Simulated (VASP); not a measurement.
Ti2Si:

```xyz
6
Lattice="0.0000 3.5419 3.5419 3.5419 0.0000 3.5419 3.5419 3.5419 0.0000" Properties=species:S:1:pos:R:3 pbc="T T T"
Ti    0.8855    0.8855    0.8855
Ti    0.8855    2.6564    2.6564
Ti    2.6564    2.6564    0.8855
Ti    2.6564    0.8855    2.6564
Si    3.5419    3.5419    3.5419
Si    5.3128    5.3128    5.3128
```

The cell was built by a generator and needn't be a form met in nature.

| Property | Result |
| --- | --- |
| Program | VASP 6.6.1 |
| Task | relaxation of cell and atoms |
| Functional | PBE |
| Potentials or basis | VASP PAW PBE potentials, release 64 (Ti_sv, Si) |
| Cutoff | 520 eV |
| k mesh | 4 × 4 × 4 |
| Occupations | gaussian, width 0.15 eV |
| Spin | no spin polarisation |

At the start: pressure 9.2 GPa; volume 14.81 Å³/atom.

Where does the relaxation end?

Over 3 steps the energy falls by 35.5 meV/atom and the volume is 16.12 Å³/atom (+8.9 %); space group Fd-3m (No. 227, to 0.05 Å).

Step by step:
```
step  energy change (eV)  largest force (eV/Å)  pressure (GPa)  volume (Å³)
   1              0.0000                0.0000            9.19        88.86
   2             -0.1777                0.0000           -3.01       100.25
   3             -0.2131                0.0000           -0.23        96.75
```

Final structure:
```cif
data_structure
_symmetry_space_group_name_H-M 'P 1'
_symmetry_Int_Tables_number 1
_cell_length_a 5.1529
_cell_length_b 5.1529
_cell_length_c 5.1529
_cell_angle_alpha 60.000
_cell_angle_beta 60.000
_cell_angle_gamma 60.000
_cell_volume 96.75
loop_
_atom_site_label
_atom_site_type_symbol
_atom_site_fract_x
_atom_site_fract_y
_atom_site_fract_z
_atom_site_occupancy
Ti1 Ti 0.12500 0.12500 0.12500 1
Ti2 Ti 0.62500 0.12500 0.12500 1
Ti3 Ti 0.12500 0.12500 0.62500 1
Ti4 Ti 0.12500 0.62500 0.12500 1
Si1 Si 0.50000 0.50000 0.50000 1
Si2 Si 0.75000 0.75000 0.75000 1
```

Caveat: the k mesh is coarse (spacing up to 0.38 Å⁻¹), so the values aren't converged.

The PBE cell relaxation behind this (6 atoms in its input) took 91 s of wall time on one MPI rank of Intel Xeon Platinum 8488C (Sapphire Rapids). Launch command: `mpirun -np 1 vasp_std > vasp.out`. The host was shared with other jobs.
